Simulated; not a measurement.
# TaNO at a changed volume: ¹⁸¹Ta nuclear quadrupole resonance

Cell: a structure deposited in the COD, relaxed with PBE at fixed cell and then changed (volume scaled by 1.02, ions relaxed).

Space group P2_1/c (No. 14); a = 5.0230, b = 5.0834, c = 5.2344 Å, β = 99.80°.

| site | Wyckoff | site symmetry | x | y | z |
| --- | --- | --- | --- | --- | --- |
| Ta | 4e | 1 | 0.2935 | 0.0460 | 0.2161 |
| N | 4e | 1 | 0.4450 | 0.7559 | 0.4785 |
| O | 4e | 1 | 0.0622 | 0.3258 | 0.3473 |

One atom of each set is listed.

Level of theory: DFT, PBE, plane waves and PAW, scalar-relativistic, 420 eV cutoff, Γ-centred 6×6×6 k-points, Fermi–Dirac smearing 0.02 eV.

¹⁸¹Ta: I = 7/2, Q = 3170 mb (year-2017 value). Static lattice, zero field.

(1) At which frequencies do the ¹⁸¹Ta NQR lines lie?

Answers

(1) For I = 7/2 and η = 0 the lines are |C_Q|/14 times 1, 2 and 3; η shifts the lowest up most.

```json
{"site": "Ta", "atoms": "4", "V_zz (10²¹ V/m²)": "-12.82", "C_Q (MHz)": "-983", "η": "0.89", "line frequencies (MHz)": "129.4, 172.2, 192.7"}
```

Without spin–orbit coupling the gradients at and beside Ta can be off by some per cent, at some sites by more. With these PAW files V_zz is typically within 2 to 3 % of all-electron values, but misses above 10 % occur on Ta.

Time and hardware: the run behind this (12 atoms in its input) took 34 s on 4 threads of Arm Neoverse V1, with a peak memory of 0.89 GiB. The command was `dft run input.yaml --threads 4 --pin off --max-ram 8192MiB --backend cpu --events-out ev --progress --plain --runs-dir out`. The host was shared, and the program was a development build.
